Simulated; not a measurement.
**AgI: relaxed-ion elastic tensor**

Level of theory: DFT PBE, scalar-relativistic, plane waves, PAW. Cutoff 420 eV, 8×8×8 k-points (Γ-centred), fixed occupations. No spin polarisation.

The cell, relaxed at this level:
```yaml
crystal:
  lattice:
    - [0.00000, 3.31591, 3.31361]
    - [3.31211, 0.00000, 3.31361]
    - [3.31211, 3.31591, 0.00000]
  atoms:
    - { symbol: Ag, position: [0.00000, 0.00000, 0.00000] }
    - { symbol: I, position: [0.25000, 0.25000, 0.25000] }
```

The cell was found from a structure generator's guess, not taken from experiment. Spin–orbit coupling is left out, which matters for heavy elements.

(1) Give the relaxed-ion elastic constants (GPa, Voigt order xx yy zz yz xz xy, on the Cartesian axes of the cell above).

(2) Is the crystal stable against homogeneous strain?

(3) And the moduli of a polycrystal (Hill averages)?

Answers

(1)
C11 = 30.5, C12 = 23.8, C13 = 23.8, C22 = 30.6, C23 = 23.8, C33 = 30.5, C44 = 9.3, C55 = 9.3, C66 = 9.3 GPa; the others vanish.

(2) Yes: the least eigenvalue of the tensor is 6.7 GPa.

(3) B = 26 GPa, G = 6 GPa, E = 17 GPa, ν = 0.39.

Time and hardware: the PBE elastic-constant run behind this (2 atoms in its input) took 19 min of wall time on one thread of Arm Neoverse V1, with a peak memory of 0.61 GiB. The host was shared, so the time is rough. The program was a development build.
